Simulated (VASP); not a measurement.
# NbP in VASP: further runs

One slab, NbP, is run at these levels: LDA; tasks: single point.

All numbers are computed with VASP 6.6.1; they aren't measurements. Logs are shortened: lines on timing, memory, paths and dates and some standing lists are left out, and cuts for length are marked.

### Step 1. The slab as given

The cell holds a slab with vacuum, 4 atoms: a = 3.322 Å, b = 3.332 Å, c = 16.373 Å, α = 90.00°, β = 90.00°, γ = 91.75°.

The cell was built by a generator and needn't be a form met in nature.

### Step 2. Single point, LDA

Input file INCAR:

```
ALGO = Fast
EDIFF = 1E-7
ENCUT = 520
GGA = CA
ISIF = 2
ISMEAR = -1
LASPH = T
LCHARG = F
LREAL = F
LWAVE = F
NBANDS = 26
NELM = 60
PREC = Accurate
SIGMA = 0.1
```

Input file KPOINTS:

```
k-points
0
Gamma
  4 4 1
```

Input file POSCAR:

```
NbP
1.0
   -3.3216540000      0.0000000000      0.0000000000
    0.1017340000      3.3302430000      0.0000000000
    0.0000000000      0.0000000000    -16.3725180000
Nb P
2 2
Direct
    0.8513188813      0.8685765573      0.9116672829
    0.3322653169      0.8477639620      0.7455153202
    0.3444259961      0.3722746358      0.9140242203
    0.8645435496      0.3349572389      0.7419056128
```

Potentials or basis: VASP PAW LDA potentials, release 64 (Nb_sv, P).

Started as:

```sh
$ cat potpaw_LDA.64/Nb_sv/POTCAR potpaw_LDA.64/P/POTCAR > POTCAR
$ mpirun -np 1 vasp_std > vasp.out
```

OUTCAR:

```text
EDIFF = 1E-7
   ENCUT = 520
   GGA = CA
   ISIF = 2
   ISMEAR = -1
   LASPH = T
   LREAL = F
   NELM = 60
   PREC = Accurate

 ion  position               nearest neighbor table
   1  0.851  0.869  0.912-   3 2.31   3 2.32   3 2.36   3 2.41
   2  0.332  0.848  0.746-   4 2.27   4 2.28   4 2.36   4 2.50
   3  0.344  0.372  0.914-   1 2.31   1 2.32   1 2.36   1 2.41
   4  0.865  0.335  0.742-   2 2.27   2 2.28   2 2.36   2 2.50

  LATTYP: Found a simple monoclinic cell.
 ALAT       =     3.3216540000
 B/A-ratio  =     4.9290257203
 C/A-ratio  =     1.0030534635
 COS(beta)  =    -0.0305342774

  Lattice vectors:

 A1 = (  -3.3216540000,   0.0000000000,   0.0000000000)
 A2 = (   0.0000000000,   0.0000000000,  16.3725180000)
 A3 = (   0.1017340000,   3.3302430000,   0.0000000000)

Analysis of symmetry for initial positions (statically):
=====================================================================
 Subroutine PRICEL returns:
 Original cell was already a primitive cell.

 Routine SETGRP: Setting up the symmetry group for a
 simple monoclinic supercell.

 Subroutine GETGRP returns: Found  1 space group operations
 (whereof  1 operations were pure point group operations)
 out of a pool of  4 trial point group operations.

The static configuration has the point symmetry C_1 .

Analysis of symmetry for dynamics (positions and initial velocities):
=====================================================================
 Subroutine PRICEL returns:
 Original cell was already a primitive cell.

 Routine SETGRP: Setting up the symmetry group for a
 simple monoclinic supercell.

 Subroutine GETGRP returns: Found  1 space group operations
 (whereof  1 operations were pure point group operations)
 out of a pool of  4 trial point group operations.

The dynamic configuration has the point symmetry C_1 .

 Subroutine INISYM returns: Found  1 space group operations
 (whereof  1 operations are pure point group operations),
 and found     1 'primitive' translations

----------------------------------------------------------------------------------------

                                     Primitive cell

  volume of cell :     181.1114

  direct lattice vectors                    reciprocal lattice vectors
    -3.321654000  0.000000000  0.000000000    -0.301054836  0.009196780  0.000000000
     0.101734000  3.330243000  0.000000000     0.000000000  0.300278388  0.000000000
     0.000000000  0.000000000-16.372518000     0.000000000  0.000000000 -0.061077960

  length of vectors
     3.321654000  3.331796549 16.372518000     0.301195277  0.300278388  0.061077960

  position of ions in fractional coordinates (direct lattice)
     0.851318881  0.868576557  0.911667283
     0.332265317  0.847763962  0.745515320
     0.344425996  0.372274636  0.914024220
     0.864543550  0.334957239  0.741905613

  ion indices of the primitive-cell ions
   primitive index   ion index
                 1           1
                 2           2
                 3           3
                 4           4

----------------------------------------------------------------------------------------

 KPOINTS: k-points

Automatic generation of k-mesh.
 Grid dimensions read from file:
 generate k-points for:    4    4    1

 Generating k-lattice:

  Cartesian coordinates                     Fractional coordinates (reciprocal lattice)
    -0.075263709  0.002299195  0.000000000     0.250000000  0.000000000  0.000000000
     0.000000000  0.075069597  0.000000000     0.000000000  0.250000000  0.000000000
     0.000000000  0.000000000 -0.061077960     0.000000000  0.000000000  1.000000000

  Length of vectors
     0.075298819  0.075069597  0.061077960

  Shift w.r.t. Gamma in fractional coordinates (k-lattice)
     0.000000000  0.000000000  0.000000000

 Subroutine IBZKPT returns following result:
 ===========================================

 Found     10 irreducible k-points:

 Following reciprocal coordinates:
            Coordinates               Weight
  0.000000  0.000000  0.000000      1.000000
  0.250000  0.000000  0.000000      2.000000
  0.500000  0.000000  0.000000      1.000000
  0.000000  0.250000  0.000000      2.000000
  0.250000  0.250000  0.000000      2.000000
  0.500000  0.250000  0.000000      2.000000
 -0.250000  0.250000  0.000000      2.000000
  0.000000  0.500000  0.000000      1.000000
  0.250000  0.500000  0.000000      2.000000
  0.500000  0.500000  0.000000      1.000000
   k-points           NKPTS =     10   k-points in BZ     NKDIM =     10   number of bands    NBANDS=     26
   number of dos      NEDOS =    301   number of ions     NIONS =      4
   total plane-waves  NPLWV =  98784
   dimension x,y,z NGX =    28 NGY =   28 NGZ =  126
   dimension x,y,z NGXF=    56 NGYF=   56 NGZF=  252
   ions per type =               2   2
   NGX,Y,Z   is equivalent  to a cutoff of  14.01, 13.97, 12.79 a.u.
   NGXF,Y,Z  is equivalent  to a cutoff of  28.03, 27.94, 25.59 a.u.
 SYSTEM =  unknown system
   PREC   = accura    normal or accurate (medium, high low for compatibility)
   ISTART =      0    job   : 0-new  1-cont  2-samecut
   ICHARG =      2    charge: 1-file 2-atom 10-const
   ISPIN  =      1    spin polarized calculation?
   LNONCOLLINEAR =      F non collinear calculations
   LSORBIT =      F    spin-orbit coupling
   LASPH  =      T    aspherical Exc in radial PAW
   ENCUT  =  520.0 eV  38.22 Ry    6.18 a.u.   6.18  6.19 30.44*2*pi/ulx,y,z
   NELM   =     60;   NELMIN=  2; NELMDL= -5     # of ELM steps
   EDIFF  = 0.1E-06   stopping-criterion for ELM
   LREAL  =      F    real-space projection
   EDIFFG = 0.1E-05   stopping-criterion for IOM
   NSW    =      0    number of steps for IOM
   IBRION =     -1    ionic relax: 0-MD 1-quasi-New 2-CG
   NFREE  =      0    steps in history (QN), initial steepest desc. (CG)
   ISIF   =      2    stress and relaxation
   ISYM   =      2    0-nonsym 1-usesym 2-fastsym
   POTIM  = 0.5000    time-step for ionic-motion
   TEBEG  =    0.0;   TEEND  =   0.0 temperature during run
   PSTRESS=    0.0 pullay stress
   NELECT =      36.0000    total number of electrons
   NUPDOWN=      -1.0000    fix difference up-down
   EMIN   =  10.00;   EMAX   =-10.00  energy-range for DOS
   EFERMI =   0.00;   METHOD = LEGACY
   ISMEAR =    -1;   SIGMA  =   0.10  broadening in eV -4-tet -1-fermi 0-gaus
   EFERMI_NEDOS =   21; number of points for ismear=-14 and -15
   IALGO  =     68    algorithm
   IMIX   =      4    mixing-type and parameters
     AMIX     =   0.40;   BMIX     =  1.00
     AMIX_MAG =   1.60;   BMIX_MAG =  1.00
  volume/ion in A,a.u.               =      45.28       305.55
  Fermi-wavevector in a.u.,A,eV,Ry     =   0.955419  1.805480 12.419736  0.912825
  Thomas-Fermi vector in A             =   2.084255
   LORBIT       =      0    0 simple, 1 ext, 2 COOP (PROOUT), +10 PAW based schemes
   GGA     = CA    functional components
   LHFCALC =     F    Hartree Fock is set to
   AEXX    =    0.0000 exact exchange contribution
   IVDW    =     0    specifies the selected vdW correction
   LEPSILON=     F    determine dielectric tensor
   LRPA    =     F    only Hartree local field effects (RPA)
 non-spin polarized calculation
 RMM-DIIS sequential band-by-band and
  energy-cutoff  :      520.00
  volume of cell :      181.11
 maximum number of plane-waves:      4889
 NGX is ok and might be reduce to    28
   NGX = 13   NGY = 13   NGZ = 61

 number of electron      36.0000000 magnetization

 Free energy of the ion-electron system (eV)
  ---------------------------------------------------
  ext. energy  EPLUGINS =         0.00000000
  ---------------------------------------------------
  free energy    TOTEN  =       -34.13229963 eV

  energy without entropy =      -34.02269179  energy(sigma->0) =      -34.07749571

 E-fermi :   1.0208     XC(G=0):  -5.2641

 val. band max:        0.9592461819   @ k =   0.0000   0.2500   0.0000
 cond. band min:       1.1075257234   @ k =   0.0000   0.0000   0.0000
 fundamental gap:      0.1482795415
 Fermi energy:         1.0208122638

 k-point     1 :       0.0000    0.0000    0.0000
  band No.  band energies     occupation
      1     -53.7042      2.00000
      2     -53.6679      2.00000
      3     -30.0386      2.00000
      4     -30.0311      2.00000
      5     -30.0097      2.00000
      6     -29.9603      2.00000
[... 18 lines left out ...]
     25       3.0401      0.00000
     26       3.8915      0.00000

 k-point     2 :       0.2500    0.0000    0.0000
  band No.  band energies     occupation
      1     -53.6893      2.00000
      2     -53.6599      2.00000
      3     -30.2009      2.00000
      4     -30.1557      2.00000
      5     -29.9845      2.00000
      6     -29.9599      2.00000
[... 18 lines left out ...]
     25       5.5301      0.00000
     26       5.8370      0.00000

 k-point     3 :       0.5000    0.0000    0.0000
  band No.  band energies     occupation
      1     -53.6732      2.00000
      2     -53.6530      2.00000
      3     -30.3613      2.00000
      4     -30.3289      2.00000
      5     -29.9605      2.00000
      6     -29.9276      2.00000
[... 18 lines left out ...]
     25       5.1505      0.00000
     26       5.3247      0.00000

 k-point     4 :       0.0000    0.2500    0.0000
  band No.  band energies     occupation
      1     -53.6930      2.00000
      2     -53.6570      2.00000
      3     -30.1831      2.00000
      4     -30.1283      2.00000
      5     -30.0211      2.00000
      6     -29.9977      2.00000
[... 18 lines left out ...]
     25       5.4146      0.00000
     26       6.0151      0.00000

 k-point     5 :       0.2500    0.2500    0.0000
  band No.  band energies     occupation
      1     -53.6785      2.00000
      2     -53.6493      2.00000
      3     -30.1896      2.00000
      4     -30.1665      2.00000
      5     -30.1169      2.00000
      6     -30.0795      2.00000
[... 18 lines left out ...]
     25       4.4080      0.00000
     26       4.7271      0.00000

 k-point     6 :       0.5000    0.2500    0.0000
  band No.  band energies     occupation
      1     -53.6631      2.00000
      2     -53.6430      2.00000
      3     -30.3254      2.00000
      4     -30.2933      2.00000
      5     -30.1111      2.00000
      6     -30.0759      2.00000
[... 18 lines left out ...]
     25       6.6141      0.00000
     26       6.8266      0.00000

 k-point     7 :      -0.2500    0.2500    0.0000
  band No.  band energies     occupation
      1     -53.6788      2.00000
      2     -53.6496      2.00000
      3     -30.1716      2.00000
      4     -30.1460      2.00000
      5     -30.1257      2.00000
      6     -30.0931      2.00000
[... 18 lines left out ...]
     25       4.5230      0.00000
     26       4.7471      0.00000

 k-point     8 :       0.0000    0.5000    0.0000
  band No.  band energies     occupation
      1     -53.6817      2.00000
      2     -53.6461      2.00000
      3     -30.3508      2.00000
      4     -30.2858      2.00000
      5     -30.0042      2.00000
      6     -29.9824      2.00000
[... 18 lines left out ...]
     25       5.4480      0.00000
     26       6.6407      0.00000

 k-point     9 :       0.2500    0.5000    0.0000
  band No.  band energies     occupation
      1     -53.6679      2.00000
      2     -53.6390      2.00000
      3     -30.3077      2.00000
      4     -30.2565      2.00000
      5     -30.1414      2.00000
      6     -30.0953      2.00000
[... 18 lines left out ...]
     25       6.1968      0.00000
     26       7.3702      0.00000

 k-point    10 :       0.5000    0.5000    0.0000
  band No.  band energies     occupation
      1     -53.6529      2.00000
      2     -53.6329      2.00000
      3     -30.2912      2.00000
      4     -30.2649      2.00000
      5     -30.2543      2.00000
      6     -30.2146      2.00000
[... 18 lines left out ...]
     25       5.5035      0.00000
     26       5.7441      0.00000

------------------------ aborting loop because EDIFF is reached ----------------------------------------

  FORCE on cell =-STRESS in cart. coord.  units (eV):
  Direction    XX          YY          ZZ          XY          YZ          ZX
  --------------------------------------------------------------------------------------
  -------------------------------------------------------------------------------------
  Total        7.4207114      9.4344153     -2.7993838     -3.5269776     -0.0058943      0.0195717
  in kB       65.6463118     83.4602690    -24.7643676    -31.2009261     -0.0521431      0.1731380
  external PRESSURE =      41.4474044 kB  Pullay stress =       0.0000000 kB

 VOLUME and BASIS-vectors are now :
 -----------------------------------------------------------------------------
  energy-cutoff  :      520.00
  volume of cell :      181.11
      direct lattice vectors                 reciprocal lattice vectors
    -3.321654000  0.000000000  0.000000000    -0.301054836  0.009196780  0.000000000
     0.101734000  3.330243000  0.000000000     0.000000000  0.300278388  0.000000000
     0.000000000  0.000000000-16.372518000     0.000000000  0.000000000 -0.061077960

 POSITION                                       TOTAL-FORCE (eV/Angst)
 -----------------------------------------------------------------------------------
     -2.73942      2.89257    -14.92629         0.358533     -0.006720      0.786990
     -1.01742      2.82326    -12.20596        -1.312182     -0.299891     -0.978198
     -1.10619      1.23976    -14.96488        -0.333384      0.015050      0.224976
     -2.83764      1.11549    -12.14686         1.287032      0.291562     -0.033768
 -----------------------------------------------------------------------------------
    total drift:                               -0.000224     -0.000034      0.000308

  FREE ENERGIE OF THE ION-ELECTRON SYSTEM (eV)
  ---------------------------------------------------
  free  energy   TOTEN  =       -34.1322996342 eV

  energy  without entropy=      -34.0226917888  energy(sigma->0) =      -34.07749571
```

Run time: 4 min. Hardware: 1 thread of Intel Xeon Platinum 8559C (Emerald Rapids), shared host; peak memory 0.23 GiB.

Results:

```
Free energy            : -34.1323 eV
Largest force          : 1.664 eV/Å
Band gap on the k mesh : none (metal or under the smearing width)
```

Forces on the atoms (eV/Å):
```
Nb   0.359 -0.007  0.787
Nb  -1.312 -0.300 -0.978
P   -0.333  0.015  0.225
P    1.287  0.292 -0.034
```

Caveat: the k mesh is coarse (spacing up to 0.47 Å⁻¹), so the values aren't converged.

### Step 3. Single point, LDA

Input file INCAR:

```
SYSTEM = NbP
PREC = Accurate ; ENCUT = 520
EDIFF = 1E-7 ; ISMEAR = -1
SIGMA = 0.1 ; LREAL = .FALSE.
LASPH = .TRUE. ; NELM = 100
ALGO = Fast ; ISIF = 2
LWAVE = .FALSE. ; LCHARG = .FALSE.
GGA = CA ; NBANDS = 26
```

Input file KPOINTS:

```
Automatic mesh
0
G
  4 4 1
  0 0 0
```

Input file POSCAR:

```
NbP
1.0
   -3.3216540000      0.0000000000      0.0000000000
    0.1017340000      3.3302430000      0.0000000000
    0.0000000000      0.0000000000    -16.3725180000
Nb P
2 2
Direct
    0.8530797318      0.8660890512      0.9095059782
    0.3346970739      0.8519165118      0.7470883220
    0.3362366803      0.3679587345      0.9158074525
    0.8601574790      0.3342789100      0.7418869840
```

Potentials or basis: VASP PAW LDA potentials, release 64 (Nb_sv, P).

Started as:

```sh
$ cat potpaw_LDA.64/Nb_sv/POTCAR potpaw_LDA.64/P/POTCAR > POTCAR
$ mpirun -np 1 vasp_std > vasp.out
```

Wall time 2.2 min (1 thread of Intel Xeon Platinum 8559C (Emerald Rapids), shared host); peak memory 0.23 GiB.

Results (log left out):

| Property | Result |
| --- | --- |
| Free energy | -34.1801 eV |
| Largest force | 1.510 eV/Å |
| Band gap on the k mesh | none (metal or under the smearing width) |

Forces on the atoms (eV/Å):
```
Nb   0.815 -0.162  0.888
Nb  -1.099 -0.645 -0.810
P   -0.794  0.208  0.016
P    1.079  0.599 -0.094
```

Levels at points of the mesh, in eV from the Fermi level:
```
           k point  band 15  band 16  band 17  band 18  band 19  band 20  band 21  band 22
(0.00, 0.00, 0.00)    -0.99    -0.98    -0.65    -0.37    -0.29    -0.05     0.13     0.24
(0.50, 0.00, 0.00)    -4.25    -4.22     0.71     0.90     1.21     1.38     2.42     2.44
(0.00, 0.50, 0.00)    -4.12    -1.98    -0.48     0.35     0.83     2.23     2.34     2.45
(0.50, 0.50, 0.00)    -2.51    -2.06    -1.97    -1.93     0.43     0.94     1.56     1.75
```

Caveat: the k mesh is coarse (spacing up to 0.47 Å⁻¹), so the values aren't converged.
